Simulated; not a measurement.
## Two states of Fe2Ag2O3

```
Fe O Ag
1.0
     1.55811    2.65440   -0.04970
    -1.59071    2.67322   -0.03726
    -0.05072   -0.20479   12.75629
Fe O Ag
2 3 2
Direct
  0.86886 0.09945 0.99113
  0.98856 0.05462 0.49652
  0.30590 0.30076 0.09553
  0.62602 0.66729 0.56997
  0.29745 0.41670 0.40524
  0.43585 0.30954 0.24791
  0.77118 0.62865 0.73649
```

Single point with LDA, with U_eff = 6.58 eV on Fe d, V = 0.9 eV between Fe d and O p within 2.304 Å (all-electron-ortho-atomic projectors). Cutoff 420 eV, PAW datasets, 7×7×2 (shifted by 0, 0.5, 0.5 steps) k mesh, methfessel-paxton filling (width 0.0135 eV).

State A: Fe1 up, Fe2 up (collinear spin). State B: Fe1 up, Fe2 down (collinear spin).

Q: Compare the two self-consistent states.

A: State A is lower by 1.2 meV an atom at zero smearing. So small a gap isn't resolved on this mesh where a state is a metal.

```tsv
state	free energy (meV/atom)	largest moment in a small sphere (μB)	net moment (μB/cell)	gap on mesh (eV)	pressure (GPa)	largest force (eV/Å)
A	0.0	3.81	8.84	metal	-11.9	3.78
B	1.2	3.81	0.96	metal	-11.8	3.82
```

Origin: a cell with a point defect, so it need not be a known compound. Caveats: another magnetic order, which this cell may not hold, can open a gap; the k mesh is coarse if the cell is a metal; atoms or cell far from equilibrium.

Time and hardware: of two timed runs behind this (inputs of 7 atoms), the shorter needed 2 min of wall time and the longer 2.6 min, on one thread (processor not recorded). The program was a development build.
